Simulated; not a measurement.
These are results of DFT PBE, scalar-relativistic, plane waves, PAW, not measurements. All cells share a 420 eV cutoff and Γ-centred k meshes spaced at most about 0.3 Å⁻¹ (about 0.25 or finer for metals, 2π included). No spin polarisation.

These are static total energies at zero pressure.

Compare these two cells of Na5ZrO2, each relaxed at this level.

A.

```
CELL_PARAMETERS angstrom
-2.32545 2.32545 9.12551
2.32545 -2.32545 9.12551
2.32545 2.32545 -9.12551
ATOMIC_POSITIONS crystal
Na 0.64442 0.14442 0.50000
Na 0.35558 0.85558 0.50000
Na 0.14442 0.64442 0.50000
Na 0.85558 0.35558 0.50000
Na 0.50000 0.50000 0.00000
Zr 0.00000 0.00000 0.00000
O 0.10985 0.10985 0.00000
O 0.89014 0.89014 0.00000
```

B.

```
CELL_PARAMETERS angstrom
3.42758 0.00000 0.00000
-1.71379 2.96837 0.00000
0.00000 0.00000 18.36314
ATOMIC_POSITIONS crystal
Na 0.66667 0.33333 0.16371
Na 0.33333 0.66667 0.32961
Na 0.00000 0.00000 0.50000
Na 0.66667 0.33333 0.67039
Na 0.33333 0.66667 0.83629
Zr 0.00000 0.00000 0.00000
O 0.66667 0.33333 0.94872
O 0.33333 0.66667 0.05128
```

Question: Which form is favoured at zero pressure, and by what margin per atom?

Answer: B is lower, by 286 meV/atom. A has space group I4/mmm (No. 139), 24.7 Å³/atom and no gap on its mesh; B has space group P-3m1 (No. 164), 23.4 Å³/atom and no gap. Counting Na or Zr atoms around O (for each partner element, those within 1.25 times its shortest distance or 1.15 times the sum of covalent radii, where it is the nearest in units of that sum or under 1.3; a plus sign parts groups by distance over the sum of covalent radii), A has O 1+4 and B has O 3+3. The denser one is the lower, and pressure would at first widen the difference. Both come from invented guesses.

In I4/mmm, P-3m1 an odd number of electrons in the primitive cell allows no gap without spin; a larger cell or a magnetic state could open one. A magnetic state wasn't ruled out in cells without spin, among them I4/mmm, P-3m1. Cells relaxed within their symmetry can be saddle points.
